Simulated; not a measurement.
Level: PBE, with U = 4.13 eV and J = 0.56 eV on Mn d (all-electron-ortho-atomic projectors), spin-orbit coupling; 420 eV; 7×7×4 (shifted by 0, 0, 0.5 steps) mesh; fermi-dirac occupations (width 0.0812 eV); the program, fixed geometry.

Computed maps in the lattice plane spanned by b (left to right, 3.13 Å, 9 points from zero) and c (bottom to top, 4.33 Å, 13 points from zero), 89° apart, at height 0.329 along a. The fields are smooth PAW ones with compensation charges, not the true ones near nuclei.

Valence density. Digits on a logarithmic scale: 0 up to 0.03 e/Å³, each further digit a factor of 1.6, 9 from 1.3 e/Å³ up:
```
543334566
542224566
542124566
432123455
323332344
235653233
347975222
469996322
589997423
599998533
589998544
568986555
555555566
```

Problem. The cell is MnH2O2. Which atoms lie within 0.2 Å of this plane, and where (fractions of b and c)?

Solution. O at (0.33, 0.22), H at (0.34, 0.45). The whole cell:
```
Mn O H
1.0
     1.60001    2.75373    0.07856
    -1.54676    2.72299    0.01681
     0.08512    0.07590    4.32860
Mn O H
1 2 2
Direct
  0.98771 0.00939 0.99826
  0.32877 0.32869 0.22431
  0.66528 0.66283 0.77325
  0.32250 0.34482 0.44661
  0.66135 0.66972 0.55333
```

Magnetic state (reached from a saved solution, and it need not be the lowest): Mn1 along (0.83, 0.36, -0.43).

Origin: a strained cell with displaced atoms, so it need not be a known compound. Caveats: atoms or cell far from equilibrium.

Cost: the run behind this (5 atoms in its input) took 2.1 min on 2 threads (processor not recorded). The program was a development build.
